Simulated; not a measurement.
Consider a crystal of Si6Ru in space group P-62m (No. 189), with Si on 6i; Ru on 1a.

All numbers below come from DFT PBE, scalar-relativistic, plane waves, PAW. Cutoff 420 eV, Γ-centred mesh, Gaussian smearing, no spin polarisation.

Energies over the elements count from the elements' standard structures at the same level, with no fitted energy shifts.

Question: Predict the relaxed structure.

Answer:

Space group P-62m (No. 189). a = 4.726 Å, b = 4.726 Å, c = 5.701 Å, α = 90.00°, β = 90.00°, γ = 120.00°
```csv
atom,site,symmetry,x,y,z
Si,6i,..m,0.6321,0.0000,0.2875
Ru,1a,-62m,0.0000,0.0000,0.0000
```

Around Si lie 1 Ru at 2.39 Å, 1 Si at 2.42 Å and 4 Si at 2.60 Å; Ru is surrounded by 6 Si at 2.39 Å. Another local minimum with the same sites may exist.

Question: Where does its energy lie, and is it a metal?

Answer: The formation energy is +0.15 eV/atom. The gap on the 6×6×6 mesh of the 7-atom cell is 0 eV (a metal). The separate elements lie lower, so it is unstable against them.

The last run used Gaussian smearing of 0.10 eV. A structure relaxed within its symmetry needn't be a true minimum. Another cell of the same search, in Pmm2, lies 163 meV/atom lower, so this cell isn't the stable form at this level.

Wall times, where recorded: PBE single point (7 atoms), 29 s on one thread; PBE cell relaxation (3 runs, 7 to 14 atoms), 43 to 83 s each on 1 to 4 threads. They ran on AMD EPYC 7R43 (Zen 3). Each time covers all that its run computed. The hosts were shared, so the times are rough. The program was a development build.
